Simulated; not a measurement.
A relaxed cell of Mg₇Te is given with its symmetry left out. The cell was found from a structure generator's guess, not taken from experiment.

All numbers below come from an electronic-structure code, DFT PBE, scalar-relativistic, plane waves, PAW. Cutoff 420 eV, Γ-centred mesh, Gaussian smearing, no spin polarisation.

```yaml
crystal:
  lattice:
    - [0.00000, 4.55185, 4.55185]
    - [4.55185, 0.00000, 4.55185]
    - [4.55185, 4.55185, 0.00000]
  atoms:
    - { symbol: Mg, position: [0.50000, 0.00000, 0.50000] }
    - { symbol: Mg, position: [0.50000, 0.00000, 0.00000] }
    - { symbol: Mg, position: [0.50000, 0.50000, 0.00000] }
    - { symbol: Mg, position: [0.00000, 0.50000, 0.00000] }
    - { symbol: Mg, position: [0.00000, 0.50000, 0.50000] }
    - { symbol: Mg, position: [0.00000, 0.00000, 0.50000] }
    - { symbol: Mg, position: [0.00000, 0.00000, 0.00000] }
    - { symbol: Te, position: [0.50000, 0.50000, 0.50000] }
```

Energies over the elements count from the elements' standard structures at the same level, with no fitted energy shifts.

Question: Find its symmetry and describe it.

Answer: Fm-3m (No. 225), with Mg and Te ordered on fcc sites. Conventional cell: a = 9.104 Å. Around Mg on a site of symmetry mmm lie 10 Mg at 3.22 Å and 2 Te at 3.22 Å; Mg on a site of symmetry m-3m has 12 Mg at 3.22 Å; around Te lie 12 Mg at 3.22 Å.

Question: How far does it lie from the elements in energy?

Answer: −0.12 eV/atom. Whether it is stable depends on the other phases of the system, which aren't compared here.

Question: Is it a metal?

Answer: Yes, bands cross the Fermi level on the 6×6×6 mesh.

The last run used a 6×6×6 mesh for its 8-atom cell and Gaussian smearing of 0.10 eV. These runs have no spin–orbit coupling, which can matter for Te. The reference form of Te is held partly by dispersion forces, which this level lacks. A later test with randomly moved atoms came back to the same energy, though modes that don't fit the test's cell weren't probed.

Run times: of two of the runs behind this (PBE cell relaxation; inputs of 8 atoms), the shorter took 13 s of wall time and the longer 14 s, on one thread of Intel Xeon 6975P-C (Granite Rapids). Launch command: `dft run input.yaml --threads 1 --pin off --max-ram 2560MiB --backend cpu --events-out ev --progress --plain --runs-dir out`. The hosts were shared with other jobs. The program was a development build.
